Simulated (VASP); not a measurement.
# InGaN2 (P3m1) in VASP: a series of runs

The runs below take InGaN2 through single point, relaxation of cell and atoms, with PBE.

Program: VASP 6.6.1. These are calculated values, not measurements. Logs are shortened: lines on timing, memory, paths and dates and some standing lists are left out, and cuts for length are marked.

## (1) The structure

The structure is trigonal, space group P3m1 (No. 156). The conventional cell has a = 3.396 Å, b = 3.396 Å, c = 5.561 Å, α = 90.00°, β = 90.00°, γ = 120.00°. Around Ga (site symmetry 3m) lie 4 N at 1.95 to 2.05 Å. Around In (site symmetry 3m) lie 4 N at 2.13 to 2.20 Å. N (site symmetry 3m) has 1 Ga at 1.95 Å and 3 In at 2.13 Å as nearest neighbours. N (site symmetry 3m) is surrounded by 3 Ga at 2.05 Å and 1 In at 2.20 Å.

The cell was built by a generator and needn't be a form met in nature.

## (2) Single point, PBE

Contents of INCAR:

```
ALGO     = Normal         # electronic algorithm
EDIFF    = 1E-6           # SCF threshold, eV
ENCUT    = 520            # plane-wave cutoff, eV
GGA      = PE             # functional
ISIF     = 2              # what is computed and relaxed
ISMEAR   = -1             # smearing method
LASPH    = True           # aspherical terms in the spheres
LCHARG   = False          # write CHGCAR
LREAL    = False          # projectors in reciprocal space
LWAVE    = False          # write WAVECAR
NBANDS   = 26             # bands
NELM     = 100            # most SCF steps
PREC     = Accurate       # precision mode
SIGMA    = 0.02           # smearing width, eV
```

Contents of KPOINTS:

```
k-points
0
Gamma
  12 12 4
```

Contents of POSCAR:

```
InGaN2
1.0
    3.3956910415      0.0000000000      0.0000000000
   -1.6978455208      2.9407547054      0.0000000000
    0.0000000000      0.0000000000      5.5607190805
Ga In N
1 1 2
Direct
    0.3333333333      0.6666666667      0.0023632956
    0.6666666667      0.3333333333      0.5001273838
    0.3333333333      0.6666666667      0.3523524303
    0.6666666667      0.3333333333      0.8951568903
```

Potentials or basis: VASP PAW PBE potentials, release 64 (Ga_d, In_d, N).

Run with:

```sh
> cat potpaw_PBE.64/Ga_d/POTCAR potpaw_PBE.64/In_d/POTCAR potpaw_PBE.64/N/POTCAR > POTCAR
> mpirun -np 1 vasp_std > vasp.out
```

OUTCAR:

```text
EDIFF = 1E-6
   ENCUT = 520
   GGA = PE
   ISIF = 2
   ISMEAR = -1
   LASPH = True
   LREAL = False
   NELM = 100
   PREC = Accurate

 ion  position               nearest neighbor table
   1  0.333  0.667  0.002-   3 1.95   4 2.05   4 2.05   4 2.05   2 3.39   2 3.39   2 3.39   2 3.41
                             2 3.41   2 3.41
   2  0.667  0.333  0.500-   3 2.13   3 2.13   3 2.13   4 2.20   1 3.39   1 3.39   1 3.39   1 3.41
                             1 3.41   1 3.41
   3  0.333  0.667  0.352-   1 1.95   2 2.13   2 2.13   2 2.13
   4  0.667  0.333  0.895-   1 2.05   1 2.05   1 2.05   2 2.20

  LATTYP: Found a hexagonal cell.
 ALAT       =     3.3956910415
 C/A-ratio  =     1.6375809850

  Lattice vectors:

 A1 = (   3.3956910415,   0.0000000000,   0.0000000000)
 A2 = (  -1.6978455208,   2.9407547054,   0.0000000000)
 A3 = (   0.0000000000,   0.0000000000,   5.5607190805)

Analysis of symmetry for initial positions (statically):
=====================================================================
 Subroutine PRICEL returns:
 Original cell was already a primitive cell.

 Routine SETGRP: Setting up the symmetry group for a
 hexagonal supercell.

 Subroutine GETGRP returns: Found  6 space group operations
 (whereof  6 operations were pure point group operations)
 out of a pool of 24 trial point group operations.

The static configuration has the point symmetry C_3v.

Analysis of symmetry for dynamics (positions and initial velocities):
=====================================================================
 Subroutine PRICEL returns:
 Original cell was already a primitive cell.

 Routine SETGRP: Setting up the symmetry group for a
 hexagonal supercell.

 Subroutine GETGRP returns: Found  6 space group operations
 (whereof  6 operations were pure point group operations)
 out of a pool of 24 trial point group operations.

The dynamic configuration has the point symmetry C_3v.

 Subroutine INISYM returns: Found  6 space group operations
 (whereof  6 operations are pure point group operations),
 and found     1 'primitive' translations

----------------------------------------------------------------------------------------

                                     Primitive cell

  volume of cell :      55.5288

  direct lattice vectors                    reciprocal lattice vectors
     3.395691042  0.000000000  0.000000000     0.294490867  0.170024382  0.000000000
    -1.697845521  2.940754705  0.000000000     0.000000000  0.340048763  0.000000000
     0.000000000  0.000000000  5.560719081     0.000000000  0.000000000  0.179832857

  length of vectors
     3.395691042  3.395691042  5.560719081     0.340048763  0.340048763  0.179832857

  position of ions in fractional coordinates (direct lattice)
     0.333333333  0.666666667  0.002363296
     0.666666667  0.333333333  0.500127384
     0.333333333  0.666666667  0.352352430
     0.666666667  0.333333333  0.895156890

  ion indices of the primitive-cell ions
   primitive index   ion index
                 1           1
                 2           2
                 3           3
                 4           4

----------------------------------------------------------------------------------------

 KPOINTS: k-points

Automatic generation of k-mesh.
 Grid dimensions read from file:
 generate k-points for:   12   12    4

 Generating k-lattice:

  Cartesian coordinates                     Fractional coordinates (reciprocal lattice)
     0.024540906  0.014168698  0.000000000     0.083333333  0.000000000  0.000000000
     0.000000000  0.028337397  0.000000000     0.000000000  0.083333333  0.000000000
     0.000000000  0.000000000  0.044958214     0.000000000  0.000000000  0.250000000

  Length of vectors
     0.028337397  0.028337397  0.044958214

  Shift w.r.t. Gamma in fractional coordinates (k-lattice)
     0.000000000  0.000000000  0.000000000

 Subroutine IBZKPT returns following result:
 ===========================================

 Found     69 irreducible k-points:

 Following reciprocal coordinates:
            Coordinates               Weight
  0.000000  0.000000  0.000000      1.000000
  0.083333  0.000000  0.000000      6.000000
  0.166667  0.000000  0.000000      6.000000
  0.250000 -0.000000  0.000000      6.000000
  0.333333  0.000000  0.000000      6.000000
  0.416667  0.000000  0.000000      6.000000
[... 16 lines left out ...]
  0.166667  0.000000  0.250000      6.000000
  0.000000  0.166667  0.250000      6.000000
 [... further k-points ...]
   k-points           NKPTS =     69   k-points in BZ     NKDIM =     69   number of bands    NBANDS=     26
   number of dos      NEDOS =    301   number of ions     NIONS =      4
   total plane-waves  NPLWV =  32928
   dimension x,y,z NGX =    28 NGY =   28 NGZ =   42
   dimension x,y,z NGXF=    56 NGYF=   56 NGZF=   84
   ions per type =               1   1   2
   NGX,Y,Z   is equivalent  to a cutoff of  13.71, 13.71, 12.56 a.u.
   NGXF,Y,Z  is equivalent  to a cutoff of  27.42, 27.42, 25.11 a.u.
 SYSTEM =  unknown system
   PREC   = accura    normal or accurate (medium, high low for compatibility)
   ISTART =      0    job   : 0-new  1-cont  2-samecut
   ICHARG =      2    charge: 1-file 2-atom 10-const
   ISPIN  =      1    spin polarized calculation?
   LNONCOLLINEAR =      F non collinear calculations
   LSORBIT =      F    spin-orbit coupling
   LASPH  =      T    aspherical Exc in radial PAW
   ENCUT  =  520.0 eV  38.22 Ry    6.18 a.u.   6.31  6.31 10.34*2*pi/ulx,y,z
   NELM   =    100;   NELMIN=  2; NELMDL= -5     # of ELM steps
   EDIFF  = 0.1E-05   stopping-criterion for ELM
   LREAL  =      F    real-space projection
   EDIFFG = 0.1E-04   stopping-criterion for IOM
   NSW    =      0    number of steps for IOM
   IBRION =     -1    ionic relax: 0-MD 1-quasi-New 2-CG
   NFREE  =      0    steps in history (QN), initial steepest desc. (CG)
   ISIF   =      2    stress and relaxation
   ISYM   =      2    0-nonsym 1-usesym 2-fastsym
   POTIM  = 0.5000    time-step for ionic-motion
   TEBEG  =    0.0;   TEEND  =   0.0 temperature during run
   PSTRESS=    0.0 pullay stress
   NELECT =      36.0000    total number of electrons
   NUPDOWN=      -1.0000    fix difference up-down
   EMIN   =  10.00;   EMAX   =-10.00  energy-range for DOS
   EFERMI =   0.00;   METHOD = LEGACY
   ISMEAR =    -1;   SIGMA  =   0.02  broadening in eV -4-tet -1-fermi 0-gaus
   EFERMI_NEDOS =   21; number of points for ismear=-14 and -15
   IALGO  =     38    algorithm
   IMIX   =      4    mixing-type and parameters
     AMIX     =   0.40;   BMIX     =  1.00
     AMIX_MAG =   1.60;   BMIX_MAG =  1.00
  volume/ion in A,a.u.               =      13.88        93.68
  Fermi-wavevector in a.u.,A,eV,Ry     =   1.416891  2.677535 27.314775  2.007579
  Thomas-Fermi vector in A             =   2.538178
   LORBIT       =      0    0 simple, 1 ext, 2 COOP (PROOUT), +10 PAW based schemes
   GGA     = PE    functional components
   LHFCALC =     F    Hartree Fock is set to
   AEXX    =    0.0000 exact exchange contribution
   IVDW    =     0    specifies the selected vdW correction
   LEPSILON=     F    determine dielectric tensor
   LRPA    =     F    only Hartree local field effects (RPA)
 non-spin polarized calculation
  energy-cutoff  :      520.00
  volume of cell :       55.53
 maximum number of plane-waves:      1520
 NGX is ok and might be reduce to    28
   NGX = 13   NGY = 13   NGZ = 21

 number of electron      36.0000007 magnetization

 Free energy of the ion-electron system (eV)
  ---------------------------------------------------
  ext. energy  EPLUGINS =         0.00000000
  ---------------------------------------------------
  free energy    TOTEN  =       -22.56650498 eV

  energy without entropy =      -22.56649727  energy(sigma->0) =      -22.56650113

 E-fermi :   5.9049     XC(G=0): -10.9753

 val. band max:        5.7922731340   @ k =   0.0000   0.0000   0.0000
 cond. band min:       5.9998383284   @ k =   0.0000   0.0000   0.0000
 fundamental gap:      0.2075651945
 Fermi energy:         5.9049400662

 k-point     1 :       0.0000    0.0000    0.0000
  band No.  band energies     occupation
      1      -9.3094      2.00000
      2      -9.0710      2.00000
      3      -7.8796      2.00000
      4      -7.8796      2.00000
      5      -7.8123      2.00000
      6      -7.7355      2.00000
[... 18 lines left out ...]
     25      16.8469      0.00000
     26      16.8469      0.00000

 k-point     2 :       0.0833    0.0000    0.0000
  band No.  band energies     occupation
      1      -9.2836      2.00000
      2      -9.0645      2.00000
      3      -7.8721      2.00000
      4      -7.8609      2.00000
      5      -7.8004      2.00000
      6      -7.7353      2.00000
[... 18 lines left out ...]
     25      16.3852      0.00000
     26      16.8711      0.00000

 k-point     3 :       0.1667    0.0000    0.0000
  band No.  band energies     occupation
      1      -9.2351      2.00000
      2      -9.0405      2.00000
      3      -7.8526      2.00000
      4      -7.8276      2.00000
      5      -7.7629      2.00000
      6      -7.7341      2.00000
[... 18 lines left out ...]
     25      16.2984      0.00000
     26      16.8802      0.00000

 k-point     4 :       0.2500   -0.0000    0.0000
  band No.  band energies     occupation
      1      -9.2186      2.00000
      2      -8.9937      2.00000
      3      -7.8297      2.00000
      4      -7.8121      2.00000
      5      -7.7605      2.00000
      6      -7.7297      2.00000
[... 18 lines left out ...]
     25      16.2162      0.00000
     26      16.9798      0.00000
[... 496 lines left out ...]
      1      -9.2369      2.00000
      2      -9.0254      2.00000
      3      -7.8727      2.00000
      4      -7.8694      2.00000
      5      -7.7408      2.00000
      6      -7.7378      2.00000
[... 18 lines left out ...]
     25      16.0335      0.00000
     26      16.6201      0.00000

 k-point    23 :       0.1667    0.0000    0.2500
  band No.  band energies     occupation
      1      -9.2059      2.00000
      2      -8.9978      2.00000
      3      -7.8509      2.00000
      4      -7.8497      2.00000
      5      -7.7386      2.00000
      6      -7.7372      2.00000
[... 18 lines left out ...]
     25      15.5623      0.00000
     26      16.4885      0.00000

 k-point    24 :       0.0000    0.1667    0.2500
  band No.  band energies     occupation
      1      -9.2086      2.00000
      2      -8.9957      2.00000
      3      -7.8525      2.00000
      4      -7.8442      2.00000
      5      -7.7450      2.00000
      6      -7.7326      2.00000
[... 18 lines left out ...]
     25      15.7562      0.00000
     26      16.7760      0.00000

 [... further k-points ...]
[... 5 lines left out ...]
  --------------------------------------------------------------------------------------
  -------------------------------------------------------------------------------------
  Total        0.0849974      0.0849974      0.0445026     -0.0000000     -0.0000000      0.0000000
  in kB        2.4524383      2.4524383      1.2840388     -0.0000000     -0.0000000      0.0000000
  external PRESSURE =       2.0629718 kB  Pullay stress =       0.0000000 kB

 VOLUME and BASIS-vectors are now :
 -----------------------------------------------------------------------------
  energy-cutoff  :      520.00
  volume of cell :       55.53
      direct lattice vectors                 reciprocal lattice vectors
     3.395691042  0.000000000  0.000000000     0.294490867  0.170024382  0.000000000
    -1.697845521  2.940754705  0.000000000     0.000000000  0.340048763  0.000000000
     0.000000000  0.000000000  5.560719081     0.000000000  0.000000000  0.179832857

 POSITION                                       TOTAL-FORCE (eV/Angst)
 -----------------------------------------------------------------------------------
     -0.00000      1.96050      0.01314         0.000000     -0.000000      0.019427
      1.69785      0.98025      2.78107        -0.000000      0.000000     -0.005561
     -0.00000      1.96050      1.95933        -0.000000      0.000000     -0.007365
      1.69785      0.98025      4.97772        -0.000000      0.000000     -0.006500
 -----------------------------------------------------------------------------------
    total drift:                                0.000002     -0.000001     -0.000099

  FREE ENERGIE OF THE ION-ELECTRON SYSTEM (eV)
  ---------------------------------------------------
  free  energy   TOTEN  =       -22.5665049840 eV

  energy  without entropy=      -22.5664972731  energy(sigma->0) =      -22.56650113
```

Wall time 65 s (1 thread of AMD EPYC 9R45 (Zen 5), shared host); peak memory 0.21 GiB.

What came out:

```
Free energy            : -22.5665 eV
Pressure               : 0.2 GPa
Largest force          : 0.019 eV/Å
Band gap on the k mesh : 0.21 eV, direct
```

Forces in eV/Å, atoms in the order of the input:
```
Ga   0.000  0.000  0.019
In   0.000  0.000 -0.006
N    0.000  0.000 -0.007
N    0.000  0.000 -0.006
```

Levels at points of the mesh, in eV from the valence-band top:
| k point | band 15 | band 16 | band 17 | band 18 | band 19 | band 20 | band 21 | band 22 |
| --- | --- | --- | --- | --- | --- | --- | --- | --- |
| (0.00, 0.00, 0.00) | -1.16 | -0.31 | 0.00 | 0.00 | 0.21 | 3.16 | 7.37 | 8.92 |
| (0.50, 0.00, 0.00) | -3.77 | -2.56 | -2.04 | -0.87 | 3.90 | 4.82 | 5.06 | 7.30 |
| (0.00, 0.00, 0.50) | -0.93 | -0.93 | -0.25 | -0.25 | 2.45 | 3.08 | 6.47 | 8.43 |
| (0.50, 0.00, 0.50) | -2.10 | -2.09 | -1.56 | -1.43 | 3.25 | 3.74 | 6.11 | 7.72 |

Caveat: spin-orbit coupling is left out, which moves the levels of the heavy elements. A hybrid or GW would open this gap; PBE tends to underestimate it.

## (3) Relaxation of cell and atoms, PBE

This run uses another cell than the first one, of 10.86 Å³/atom, 0.782 times its volume.

Contents of INCAR:

```
ALGO     = Normal         # electronic algorithm
EDIFF    = 1E-6           # SCF threshold, eV
EDIFFG   = -0.005         # ionic threshold
ENCUT    = 600            # plane-wave cutoff, eV
GGA      = PE             # functional
IBRION   = 2              # ionic algorithm
ISIF     = 3              # what is computed and relaxed
ISMEAR   = -1             # smearing method
LASPH    = T              # aspherical terms in the spheres
LCHARG   = F              # write CHGCAR
LREAL    = F              # projectors in reciprocal space
LWAVE    = F              # write WAVECAR
NELM     = 100            # most SCF steps
NSW      = 80             # ionic steps
PREC     = Accurate       # precision mode
SIGMA    = 0.02           # smearing width, eV
```

KPOINTS is that of step 2.

Contents of POSCAR:

```
InGaN2
1.0
    3.1319992348      0.0000000000      0.0000000000
   -1.5659996174      2.7123909020      0.0000000000
    0.0000000000      0.0000000000      5.1145547504
Ga In N
1 1 2
Direct
    0.3333333333      0.6666666667      0.0000000000
    0.6666666667      0.3333333333      0.5000000000
    0.3333333333      0.6666666667      0.3750000000
    0.6666666667      0.3333333333      0.8750000000
```

Potentials or basis: VASP PAW PBE potentials, release 64 (Ga_d, In_d, N).

Run with:

```sh
> cat potpaw_PBE.64/Ga_d/POTCAR potpaw_PBE.64/In_d/POTCAR potpaw_PBE.64/N/POTCAR > POTCAR
> mpirun -np 1 vasp_std > vasp.out
```

Run time: 7.4 min. Hardware: 1 thread of AMD EPYC 9R45 (Zen 5), shared host; peak memory 0.23 GiB.

Results (log left out):

```
Free energy                            : -22.5584 eV
Relaxed volume                         : 13.91 Å³/atom
Relaxed cell                           : a = 3.398 Å, b = 3.398 Å, c = 5.561 Å, α = 90.00°, β = 90.00°, γ = 120.00°
Space group after relaxing (to 0.05 Å) : P3m1 (No. 156)
Energy gained by relaxing              : 591.4 meV/atom
Ionic steps                            : 17
Pressure after relaxing                : 0.0 GPa
Band gap on the k mesh                 : 0.21 eV, direct
```

Step by step:
| step | energy change (eV) | largest force (eV/Å) | pressure (GPa) | volume (Å³) |
| --- | --- | --- | --- | --- |
| 1 | 0.0000 | 4.2785 | 65.32 | 43.45 |
| 2 | -0.1328 | 1.2123 | -22.35 | 77.67 |
| 3 | -2.3506 | 0.1986 | -3.03 | 56.95 |
| 4 | -2.3611 | 0.2309 | -1.20 | 56.18 |
| 5 | -2.3627 | 0.2481 | -0.15 | 55.76 |
| 6 | -2.3621 | 0.2588 | 0.51 | 55.49 |
| 7 | -2.3646 | 0.0659 | 0.52 | 55.44 |
| 8 | -2.3646 | 0.0633 | 0.50 | 55.44 |
| 9 | -2.3655 | 0.0368 | -0.30 | 55.74 |
| 10 | -2.3655 | 0.0314 | -0.19 | 55.70 |
| 11 | -2.3657 | 0.0194 | -0.03 | 55.63 |
| 12 | -2.3657 | 0.0227 | 0.05 | 55.62 |
| 13 | -2.3657 | 0.0238 | -0.01 | 55.62 |
| 14 | -2.3657 | 0.0076 | 0.07 | 55.61 |
| 15 | -2.3657 | 0.0078 | 0.05 | 55.61 |
| 16 | -2.3657 | 0.0048 | -0.04 | 55.63 |
| 17 | -2.3657 | 0.0013 | 0.00 | 55.63 |

Final structure:
```cif
data_structure
_symmetry_space_group_name_H-M 'P 1'
_symmetry_Int_Tables_number 1
_cell_length_a 3.3985
_cell_length_b 3.3985
_cell_length_c 5.5615
_cell_angle_alpha 90.000
_cell_angle_beta 90.000
_cell_angle_gamma 120.000
_cell_volume 55.63
loop_
_atom_site_label
_atom_site_type_symbol
_atom_site_fract_x
_atom_site_fract_y
_atom_site_fract_z
_atom_site_occupancy
Ga1 Ga 0.33333 0.66667 0.00250 1
In1 In 0.66667 0.33333 0.50000 1
N1 N 0.33333 0.66667 0.35239 1
N2 N 0.66667 0.33333 0.89511 1
```

Levels at points of the mesh, in eV from the valence-band top:
```
           k point  band 16  band 17  band 18  band 19  band 20  band 21
(0.00, 0.00, 0.00)    -0.30     0.00     0.00     0.21     3.16     7.37
(0.50, 0.00, 0.00)    -2.55    -2.04    -0.86     3.90     4.81     5.06
(0.00, 0.00, 0.50)    -0.92    -0.25    -0.25     2.45     3.08     6.47
(0.50, 0.00, 0.50)    -2.09    -1.55    -1.43     3.25     3.75     6.11
```

Caveat: the volume moved by over 15 % at a fixed basis, so the end points are rough; spin-orbit coupling is left out, which moves the levels of the heavy elements.
